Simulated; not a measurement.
An input:

```yaml
crystal:
  lattice:
    - [0.0, 4.7634806888, 4.7634806888]
    - [4.7634806888, 0.0, 4.7634806888]
    - [4.7634806888, 4.7634806888, 0.0]
  atoms:
    - { symbol: Sr, position: [0.125, 0.125, 0.125] }
    - { symbol: Sr, position: [0.875, 0.875, 0.875] }
hamiltonian:
  xc: revpbe
  pseudopotentials:
    kind: paw
    paw:
      Sr: "pseudopotentials/Sr.paw"
basis:
  ecutwfc: 420
  fft_grid_basis: typed
kpoints:
  mp_grid: { grid: [7, 7, 7], shift: [0, 0, 0] }
magnetization:
  spin_polarized: false
scf:
  occupations: { method: fermi_dirac, width: 0.1 }
  lower_state_search: "off"
output:
  stress: true
```

Terminal output

```
Engine: dft, aarch64-unknown-linux-gnu
Pseudopotentials: kind: paw
Pseudopotential: Sr, paw, valence charge 10, recommended cutoff 420 eV (normal) 
Functional definition: revPBE
  parameter kappa = 1.245
  parameter beta = 0.06672455060314922
  exchange = pbe_x(kappa = kappa, mu = beta*pi^2/3)
  correlation = pbe_c(beta = beta)
Crystal: 2 atoms, lattice volume = 216.174 Å³
Basis set: ecut = 420 eV, 4279 PW (Γ)
Bands: 14, of which v1, the nominal top of the filled ones, is band 10 counted from 1 (9 counted from 0)
Symmetry: 48 space group operations
Space group: Fd-3m (ITA 227), of the structure as read, at distance tolerance 6.0e-5 Å
k-points: 20 of 343
Non-local potential: Sr, projectors of the file, l = 0: 3, l = 1: 2, l = 2: 2
PAW form: soft (Blöchl's): semilocal exchange-correlation on the pseudo side does not see the compensation charge
PAW frozen core: Sr, regenerated for the run's functional, and the local potential with it (the file was generated under x = pbe(κ = 0.804, μ = 0.2195149727645171), c = pbe(β = 0.06672455060314922))
PAW one-centre angular grid: Sr, 110 points (default); XC on 64 Gauss nodes
Initial density: superposition of atomic densities (neutral atoms: chi_scale 0, normalization atom), corrected by the library's trained network
Initial wavefunctions: pseudopotential atomic-orbital guess
Functional: x = revpbe(κ = 1.245, μ = 0.2195149727645171), c = pbe(β = 0.06672455060314922)
SCF iter   1: F=—  HF=-7096.351244 eV  |F-HF|=—  |Δ(HF+E_count)|=         —  Δρ=1.57e-3  dr2=2.12e-2  ethr=1.77e-3  ⟨swp⟩=11.7  Hψ=4988  notcnv=0
automatic band count: the SCF goes on with 18 bands, as 14 were too few: the levels above may hold too much charge
SCF iter   2: F=—  HF=-7096.356261 eV  |F-HF|=—  |Δ(HF+E_count)|=   5.02e-3  Δρ=7.20e-4  dr2=5.79e-3  ethr=1.06e-4  ⟨swp⟩=2.4  Hψ=634  notcnv=0
SCF iter   3: F=—  HF=-7096.357829 eV  |F-HF|=—  |Δ(HF+E_count)|=   1.57e-3  Δρ=2.39e-4  dr2=2.46e-4  ethr=2.89e-5  ⟨swp⟩=2.0  Hψ=402  notcnv=0
SCF iter   4: F=—  HF=-7096.358066 eV  |F-HF|=—  |Δ(HF+E_count)|=   2.37e-4  Δρ=7.14e-5  dr2=1.95e-5  ethr=1.23e-6  ⟨swp⟩=3.0  Hψ=722  notcnv=0
SCF iter   5: F=—  HF=-7096.358076 eV  |F-HF|=—  |Δ(HF+E_count)|=   1.01e-5  Δρ=1.96e-5  dr2=6.81e-7  ethr=9.75e-8  ⟨swp⟩=3.4  Hψ=652  notcnv=0
SCF iter   6: F=-7096.358078 eV  HF=-7096.358078 eV  |F-HF|=6.68e-8  |Δ(HF+E_count)|=   2.48e-6  Δρ=3.25e-6  dr2=2.24e-8  ethr=5.00e-10  ⟨swp⟩=6.1  Hψ=1295  notcnv=0
SCF 1 converged in 6 iterations: F = -7096.358078 eV  dr2 = 2.24e-8
SCF converged after 6 iterations
Free energy (F): -7096.358078 eV
Harris-Foulkes:  -7096.358078 eV  (|F-HF|=6.68e-8)
Internal energy: -7096.245666 eV  (E = F + TS)
E sigma→0 (E₀):  -7096.301872 eV
Entropy (-TS):   -0.112413 eV (-56.206 meV/atom)
Fermi energy:    1.567563 eV
--- Per-component energies (eV) ---
  E_band       = -358.645233
  E_kinetic    = 478.068192
  E_local      = -2007.119343  (includes V_loc(G=0)·N_el)
  E_nonlocal   = 405.844297
  E_hartree    = 579.759198
  E_xc         = -340.179820
  E_vxc        = -314.343441  (∫ρ·V_xc dr)
  E_paw        = -5398.327856  (= ΣΔE_a)
  E_vpaw       = -80.611432  (= ΣTr[D̂ρ^β])
  E_aug_tail   = -0.000002  (compensation charges beyond the density's cutoff)
  E_ewald      = -814.194359
  E_core_change = -0.095972  (= ΣΔE_core)
  E_smearing   = -0.112413  (= −TS)
  E_closure    = -0.000000  (closes the sum)
  Σ components = -7096.358078   (vs F -7096.358078, Δ=0.00e0)
--- Stress (GPa, compression-positive) ---
        0.243039       0.000000       0.000000
       -0.000000       0.243039       0.000000
       -0.000000       0.000000       0.243039
  P = ⅓ Tr σ = 0.2430 GPa (2.430 kbar)
```

Time and hardware: the revPBE equation of state behind this (2 atoms in its input) took 2.1 s on 2 threads of Arm Neoverse V1. The host was shared, and the program was a development build.
